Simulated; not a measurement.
**Ionic part of the dielectric constant of Mo3WSe8, mode by mode**

All numbers below come from DFT PBE, scalar-relativistic, plane waves, PAW. Settings: 420 eV plane-wave cutoff, Γ-centred 12×12×1 mesh, fixed occupations. No spin polarisation. Phonons by linear response, acoustic sum rule imposed.

Space group P-6m2 (No. 187), hexagonal, a = 3.320 Å, c = 31.441 Å. Mo on a site of symmetry -6m2 is surrounded by 6 Se at 2.54 Å; around Mo on a site of symmetry 3m lie 6 Se at 2.54 Å; W has 6 Se at 2.55 Å; around Se on its first site lie 3 W at 2.55 Å; around Se on its second site lie 3 Mo at 2.54 Å; Se on its third site is surrounded by 3 Mo at 2.54 Å; 1 more site not described.

It was reached by relaxing an invented guess, and it needn't be the stable form of this composition. Spin–orbit coupling is left out, which matters for heavy elements. Modes under 40 cm⁻¹ are poorly fixed. No dispersion correction is applied, so modes and constants that involve weak contacts between layers, chains or molecules come out too soft.

The primitive cell has V = 300.22 Å³ and ε∞,zz = 3.554. Each polar mode adds Δε = (4.92064×10⁷/V)·S/ν² along z, with S its oscillator strength in e²/amu, ν in cm⁻¹ and V in Å³.

Question: From these modes, find each Δε and ε0,zz.
```csv
ν (cm⁻¹),S_zz (e²/amu)
298.54,0.0011
342.81,0.00682
```

Answer:
```tsv
ν (cm⁻¹)	Δε
298.54	0.00
342.81	0.01
```

The sum is 0.01, so ε0,zz = 3.56; the run's tensor has 3.57.

The modes are given without the long-range field that lifts LO modes in polar crystals.

The PBE phonon run behind this took 33 min on 4 threads of Intel Xeon at 2.5 GHz (Skylake/Cascade Lake), with a peak memory of 5.5 GiB. The command was `dft run input.yaml --threads 4 --pin off --max-ram 8192MiB --backend cpu --events-out ev --progress --plain --runs-dir out`. The host was shared, so the time is rough. The program was a development build.
